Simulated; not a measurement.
Theory: DFT PBE, scalar-relativistic, plane waves, PAW. All cells share a 420 eV cutoff and Γ-centred k meshes spaced about 0.3 Å⁻¹ or finer (0.25 for metals, 2π included). No spin polarisation.

All energies are static (0 K, no zero-point motion).

Compare these two cells of Al3Si2I, each relaxed at this level.

A.

Space group P-3m1 (No. 164). a = 4.106 Å, b = 4.106 Å, c = 8.785 Å, α = 90.00°, β = 90.00°, γ = 120.00°
| atom | site | symmetry | x | y | z |
| --- | --- | --- | --- | --- | --- |
| Al | 2d | 3m. | 0.6667 | 0.3333 | 0.2583 |
| Al | 1b | -3m. | 0.0000 | 0.0000 | 0.5000 |
| Si | 2d | 3m. | 0.6667 | 0.3333 | 0.6358 |
| I | 1a | -3m. | 0.0000 | 0.0000 | 0.0000 |

B.

Space group P1 (No. 1). a = 4.302 Å, b = 4.336 Å, c = 8.111 Å, α = 74.81°, β = 74.97°, γ = 89.99°
| atom | site | symmetry | x | y | z |
| --- | --- | --- | --- | --- | --- |
| Al | 1a | 1 | 0.4827 | 0.2005 | 0.8116 |
| Al | 1a | 1 | 0.0174 | 0.6701 | 0.8132 |
| Al | 1a | 1 | 0.7493 | 0.8379 | 0.3137 |
| Si | 1a | 1 | 0.8844 | 0.0731 | 0.9918 |
| Si | 1a | 1 | 0.6165 | 0.7980 | 0.6323 |
| I | 1a | 1 | 0.2497 | 0.4204 | 0.3123 |

Problem. Which form is favoured at zero pressure, and by what margin per atom?

Solution. B is lower, by 128 meV/atom. A has space group P-3m1 (No. 164), 21.4 Å³/atom and no gap on its mesh; B has space group P1 (No. 1), 23.4 Å³/atom and no gap. Counting I or Si atoms around Al (for each partner element, those within 1.25 times its shortest distance or 1.15 times the sum of covalent radii, where it is the nearest in units of that sum or under 1.3; a plus sign parts groups by distance over the sum of covalent radii; a slash parts the counts of unlike sites), A has Al 3+3/6 and B has Al 4/4+2. The lower one is the more open, so pressure narrows the difference. In A, Al on a site of symmetry 3m is surrounded by 3 Si at 2.55 Å, 3 Al at 3.18 Å and 3 I at 3.28 Å; Si is surrounded by 6 Al at 2.55–2.65 Å; I has 6 Al at 3.28 Å; 1 more site not described. In B, around Al on its first site lie 4 Si at 2.51–2.60 Å, 1 Al at 2.86 Å, 2 Al at 3.05–3.08 Å and 1 Al at 3.25 Å; Si on its first site has 5 Al at 2.45–2.59 Å; I has 2 Al at 2.81 Å; 3 more sites not described. Both come from trial cells of a structure search.

Spin–orbit coupling, which can matter for I, is left out. The zero gap of P1 may come from the functional, which often closes small gaps, or the cell may be a true semimetal. Cells relaxed within their symmetry can be saddle points.

Cost: of two of the runs behind this (PBE cell relaxation; inputs of 6 atoms), the shorter took 82 s of wall time and the longer 2.9 min, on one thread of Arm Neoverse V2. Launch command: `dft run input.yaml --threads 1 --pin off --max-ram 2560MiB --backend cpu --events-out ev --progress --plain --runs-dir out`. The hosts were shared, and the program was a development build.
